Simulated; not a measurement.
# SnGe: response at fixed volumes, part 2 of 2

Aim: for SnGe, find the volume at zero pressure and compute its response at set volumes.

DFT PBE, scalar-relativistic, plane waves, PAW. The cell was made up by rule, so the compound may not exist in this form.

**9. Phonons at Γ at 1.012 V0**

File input.yaml:

```yaml
crystal:
  lattice:
    - [0.0, 3.1218, 3.1218]
    - [3.1218, 0.0, 3.1218]
    - [3.1218, 3.1218, 0.0]
  atoms:
    - { symbol: Ge, position: [0.0, 0.0, 0.0] }
    - { symbol: Sn, position: [0.25, 0.25, 0.25] }
basis:
  ecutwfc: 420
kpoints:
  mp_grid: { grid: [12, 12, 12] }
hamiltonian:
  xc: pbe
scf:
  occupations: { method: fermi_dirac, width: 0.15 }
output:
  eigenvalues: true
phonons:
  method: dfpt
  eigenvectors: true
```

Launch:

```sh
dft run input.yaml --threads 1 --pin off --max-ram 1228MiB --backend cpu --events-out ev --progress --plain --runs-dir out
```

Log:

```text
Warning: RAYON_NUM_THREADS=1 ignored (pool sized by the plan → 1); use --threads N
zone centre: on kpoints.mp_grid the ground state, and the responses unless they are solved on pairs of k-points, stand on 163 of the mesh's 1728 k-points, reduced under 8 symmetry operations, with k and −k counted as one. Each operation leaves every solved displacement unchanged or reverses it
Engine: dft, aarch64-unknown-linux-gnu
Pseudopotentials: kind: paw
Pseudopotential: Ge, paw, valence charge 14, recommended cutoff 420 eV (normal), Ge.paw
Pseudopotential: Sn, paw, valence charge 14, recommended cutoff 420 eV (normal), Sn.paw
Functional definition: PBE
  parameter kappa = 0.804
  parameter beta = 0.06672455060314922
  exchange = pbe_x(kappa = kappa, mu = beta*pi^2/3)
  correlation = pbe_c(beta = beta)
Crystal: 2 atoms, lattice volume = 60.848 Å³
Basis set: ecut = 420 eV, 1243 PW (Γ), exchange–correlation on 60×60×60 points (8 copies of the dense FFT grid, shifted against one another)
Bands: 18, of which v1, the nominal top of the filled ones, is band 14 counted from 1 (13 counted from 0)
Symmetry: 24 space group operations
k-points: 163 of 1728 (irreducible under 8 space group operations, time reversal used)
Non-local potential: Ge, projectors of the file, l = 0: 2, l = 1: 2, l = 2: 3, l = 3: 1
Non-local potential: Sn, projectors of the file, l = 0: 2, l = 1: 2, l = 2: 2, l = 3: 2
PAW form: soft (Blöchl's): semilocal exchange-correlation on the pseudo side does not see the compensation charge
PAW one-centre angular grid: Ge, 590 points (default); XC on 64 Gauss nodes
PAW one-centre angular grid: Sn, 590 points (default); XC on 64 Gauss nodes
Initial density: superposition of atomic densities (neutral atoms: chi_scale 0, normalization atom), corrected by the library's trained network
Initial wavefunctions: pseudopotential atomic-orbital guess
Functional: x = pbe(κ = 0.804, μ = 0.2195149727645171), c = pbe(β = 0.06672455060314922)
SCF iter   1: F=—  HF=-10319.144521 eV  |F-HF|=—  |Δ(HF+E_count)|=         —  Δρ=1.08e-3  dr2=1.23e-3  ethr=1.77e-3  ⟨swp⟩=5.5  Hψ=14309  notcnv=0
preconditioner: auto → Kerker (q_TF=auto, 2.397 Å⁻¹)  [metal: Δε(μ)=0.126 eV  Ē_g=21.420 eV  σ=0.150 eV  W_gap=0.20  n_scr=14 (ndim 8)  ℏωp=25.2 eV  f_vac=0.108  D(μ)=0.17/eV (n_scr^D=0)]
SCF iter   2: F=—  HF=-10319.143860 eV  |F-HF|=—  |Δ(HF+E_count)|=   6.60e-4  Δρ=8.88e-4  dr2=8.66e-4  ethr=4.38e-6  ⟨swp⟩=2.0  Hψ=6043  notcnv=0
SCF iter   3: F=—  HF=-10319.143946 eV  |F-HF|=—  |Δ(HF+E_count)|=   8.59e-5  Δρ=4.91e-4  dr2=3.79e-4  ethr=3.09e-6  ⟨swp⟩=2.0  Hψ=3875  notcnv=0
SCF iter   4: F=—  HF=-10319.144131 eV  |F-HF|=—  |Δ(HF+E_count)|=   1.84e-4  Δρ=3.79e-4  dr2=5.78e-5  ethr=1.35e-6  ⟨swp⟩=2.0  Hψ=4434  notcnv=0
SCF iter   5: F=—  HF=-10319.144131 eV  |F-HF|=—  |Δ(HF+E_count)|=   8.56e-8  Δρ=2.05e-4  dr2=1.48e-5  ethr=2.06e-7  ⟨swp⟩=2.0  Hψ=4263  notcnv=0
SCF iter   6: F=—  HF=-10319.144139 eV  |F-HF|=—  |Δ(HF+E_count)|=   7.97e-6  Δρ=2.18e-5  dr2=4.43e-7  ethr=5.27e-8  ⟨swp⟩=2.0  Hψ=5298  notcnv=0
SCF iter   7: F=—  HF=-10319.144139 eV  |F-HF|=—  |Δ(HF+E_count)|=   8.32e-7  Δρ=8.44e-6  dr2=2.35e-8  ethr=1.58e-9  ⟨swp⟩=2.0  Hψ=5314  notcnv=0
SCF iter   8: F=—  HF=-10319.144139 eV  |F-HF|=—  |Δ(HF+E_count)|=   7.07e-8  Δρ=1.52e-6  dr2=1.86e-9  ethr=8.41e-11  ⟨swp⟩=3.0  Hψ=5373  notcnv=0
SCF iter   9: F=—  HF=-10319.144139 eV  |F-HF|=—  |Δ(HF+E_count)|=   3.83e-9  Δρ=6.80e-7  dr2=3.82e-10  ethr=6.63e-12  ⟨swp⟩=2.7  Hψ=5084  notcnv=0
SCF iter  10: F=—  HF=-10319.144139 eV  |F-HF|=—  |Δ(HF+E_count)|=  4.47e-10  Δρ=1.84e-7  dr2=4.13e-11  ethr=1.36e-12  ⟨swp⟩=2.0  Hψ=5297  notcnv=0
SCF iter  11: F=-10319.144139 eV  HF=-10319.144139 eV  |F-HF|=3.64e-12  |Δ(HF+E_count)|=  6.00e-11  Δρ=4.59e-8  dr2=1.46e-12  ethr=1.00e-12  ⟨swp⟩=6.3  Hψ=12151  notcnv=0
SCF 1 converged in 11 iterations: F = -10319.144139 eV  dr2 = 1.46e-12
DFPT response loops at Γ: preconditioner auto → Kerker (q_TF=auto, 2.397 Å⁻¹) (partly filled bands, converged f_vac=0.101); β = 1.00, the filter's whole step (`scf.mixing.beta` (0.50) is not read by the response loops under this deck's `scf.mixing.preconditioner`; to damp them name `kerker` or `kerker_dos`, under which they read `scf.mixing.beta`, and type it under 1.00, their step now; both keys bind the ground state too); Broyden in place of MSR1
SCF converged after 11 iterations
Free energy (F): -10319.144139 eV
Harris-Foulkes:  -10319.144139 eV  (|F-HF|=3.64e-12)
Internal energy: -10319.129591 eV  (E = F + TS)
E sigma→0 (E₀):  -10319.136865 eV
Entropy (-TS):   -0.014548 eV (-7.274 meV/atom)
Fermi energy:    7.262462 eV
--- Per-component energies (eV) ---
  E_band       = -295.396226
  E_kinetic    = 296.925344
  E_local      = -3756.008196  (includes V_loc(G=0)·N_el)
  E_nonlocal   = 385.449751
  E_hartree    = 1803.247347
  E_xc         = -456.743423
  E_vxc        = -158.923330  (∫ρ·V_xc dr)
  E_paw        = -6156.975319  (= ΣΔE_a)
  E_vpaw       = -669.334772  (= ΣTr[D̂ρ^β])
  E_aug_tail   = 0.000290  (compensation charges beyond the density's cutoff)
  E_ewald      = -2435.025385
  E_smearing   = -0.014548  (= −TS)
  E_closure    = -0.000000  (closes the sum)
  Σ components = -10319.144139   (vs F -10319.144139, Δ=0.00e0)
--- Band table (eV; the first three rows and the last of 163) ---
  k-point 0: bands = ["-17.2384", "-17.2384", "-17.2384", "-17.2241", "-17.2241", "-14.2203", "-14.2203", "-14.2203", "-14.1870", "-14.1870", "-3.8332", "6.1326", "7.2929", "7.2929", "7.2929", "9.6426", "9.6426", "9.6426"]
  k-point 1: bands = ["-17.2385", "-17.2385", "-17.2384", "-17.2239", "-17.2239", "-14.2206", "-14.2196", "-14.2196", "-14.1871", "-14.1871", "-3.7644", "5.3866", "7.1621", "7.1621", "7.6285", "9.8169", "9.8169", "9.8776"]
  k-point 2: bands = ["-17.2386", "-17.2386", "-17.2383", "-17.2236", "-17.2236", "-14.2214", "-14.2178", "-14.2178", "-14.1872", "-14.1872", "-3.5613", "4.1779", "6.8752", "6.8752", "7.6920", "10.1958", "10.1958", "10.6639"]
  k-point 162: bands = ["-17.2411", "-17.2390", "-17.2360", "-17.2223", "-17.2210", "-14.2312", "-14.2055", "-14.2023", "-14.1895", "-14.1877", "-1.0491", "-0.0924", "4.1546", "4.1990", "10.7656", "10.8092", "11.2186", "11.9124"]
--- Phonons (Γ-DFPT): 2 representative perturbations + reference, on 163 of 1728 k-points (Σ response iterations 6) ---
  k mesh reduced under 8 symmetry operations, with k and −k counted as one. Each operation leaves every solved displacement unchanged or reverses it
  ASR residual: 4.879e-5 → 0.000e0 eV/Å²; symmetrization residual: 3.912e-6 eV/Å²
  ASR residual per site (eV/Å²): 2.22e-5 4.88e-5
  Γ frequencies (cm⁻¹): 0.00 0.00 0.00 212.68 212.68 212.68
  non-analytic LO–TO correction: not included (Born effective charges unavailable; polar crystals: no LO–TO splitting at Γ)
```

It took 2 min on 1 thread of Arm Neoverse N1, shared host; peak memory 0.83 GiB.

The optical modes at Γ, the three translations left out (i: imaginary):

| cm⁻¹ | modes |
| --- | --- |
| 213 | 3 |

Displacements in the lowest optical mode (213 cm⁻¹), eigenvector over the root of the mass, scaled so that the longest move is 1. It is one member of a degenerate level, so its direction within the level is arbitrary.

| atom | x | y | z |
| --- | --- | --- | --- |
| Ge1 | 0.00 | -1.00 | 0.00 |
| Sn2 | 0.00 | 0.61 | 0.00 |

**10. Volume by volume**

Pressures: 1.7, -0.5 GPa. Modes by rank, without the LO field; the k mesh follows the cell.

|  | 0.966 V0 | 1.012 V0 |
| --- | --- | --- |
| volume (Å³/atom) | 29.04 | 30.42 |
| gap on the mesh (eV) | 0.00 | 0.00 |
| mode 1 (cm⁻¹) | 226 | 213 |

**11. Results**

This closing draws on all 2 parts.

| quantity | value |
| --- | --- |
| reference volume V0, last point of the coarse search | 30.06 Å³/atom at 0.0 GPa |
| pressure, gap at 0.966 V0 | 1.7 GPa, none (metal) |
| optical modes at Γ at 0.966 V0 | 226 cm⁻¹ |
| pressure, gap at 1.012 V0 | -0.5 GPa, none (metal) |
| optical modes at Γ at 1.012 V0 | 213 cm⁻¹ |
| step 8, run with occupations.method methfessel_paxton, occupations.width 0.2, chi_scale 0.0 (against step 7) | -0.4 meV/atom |

What this shows: All optical modes at Γ at 0.966 V0 are real, so no distortion that keeps the cell lowers the energy to second order; that says nothing of other wave vectors. All optical modes at Γ at 1.012 V0 are real. From the smallest to the largest volume the highest mode goes from 226 to 213 cm⁻¹ and the lowest from 226 to 213 cm⁻¹. In a metal such response values depend on mesh and smearing, which were not converged here.
